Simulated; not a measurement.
**Ga2Se3 under strain — 69Ga NMR of the central transition**

Cell: a COD entry, relaxed with PBE at fixed cell and then changed (z stretched by 3 %, ions relaxed).

```
CELL_PARAMETERS angstrom
3.33000 -5.82500 0.00000
3.33000 5.82500 0.00000
-2.07131 0.00000 6.51960
ATOMIC_POSITIONS crystal
Ga 0.21885 0.72091 0.99375
Ga 0.72091 0.21885 0.49375
Ga 0.58471 0.41368 0.99677
Ga 0.41368 0.58471 0.49677
Se 0.62372 0.09874 0.11067
Se 0.09874 0.62372 0.61067
Se 0.25237 0.40833 0.11651
Se 0.40833 0.25237 0.61651
Se 0.95029 0.78799 0.13470
Se 0.78799 0.95029 0.63470
```

Atoms are numbered from 1 in the order listed; like atoms form one site, named after its first atom.

Level of theory: DFT, PBE, plane waves and PAW, scalar-relativistic, 420 eV cutoff, Γ-centred 8×8×7 k-points, Fermi–Dirac smearing 0.02 eV.

69Ga has I = 3/2 and Q = 171.0 mb (Pyykkö 2018); at 18.8 T its Larmor frequency is ν₀ = 192.7 MHz. Only the quadrupole interaction is simulated: positions count from each site's isotropic chemical shift, and shift anisotropy, dipolar and J coupling are left out.

Q: Simulate the second-order pattern (static powder, Gaussian broadening 10 kHz) of site Ga3 (4 Se at 2.36–2.50 Å).

A: The calculation gives C_Q = -21.0 MHz and η = 0.19, so ν_Q = 10.5 MHz and the centre of gravity lies at -302 ppm (-58.2 kHz).

(offset (kHz), height): (-251.5, 0), (-241.3, 0), (-231.1, 15), (-221.0, 47), (-210.8, 53), (-200.6, 56), (-190.5, 61), (-180.3, 66), (-170.1, 75), (-160.0, 95), (-149.8, 96), (-139.6, 75), (-129.5, 66), (-119.3, 60), (-109.1, 56), (-99.0, 54), (-88.8, 52), (-78.7, 50), (-68.5, 49), (-58.3, 48), (-48.2, 47), (-38.0, 47), (-27.8, 47), (-17.7, 47), (-7.5, 47), (2.7, 41), (12.8, 37), (23.0, 38), (33.2, 40), (43.3, 43), (53.5, 46), (63.7, 51), (73.8, 59), (84.0, 76), (94.2, 100), (104.3, 72), (114.5, 51), (124.7, 16), (134.8, 0), (145.0, 0)

At Ga3 V_zz points along its shortest bond, to Se (within 5°).

The run behind this (10 atoms in its input) took 2.6 min of wall time on 4 threads of AMD EPYC 9R14 (Zen 4), with a peak memory of 2.6 GiB. Launch command: `dft run input.yaml --threads 4 --pin off --max-ram 8192MiB --backend cpu --events-out ev --progress --plain --runs-dir out`. The host was shared, and the program was a development build.
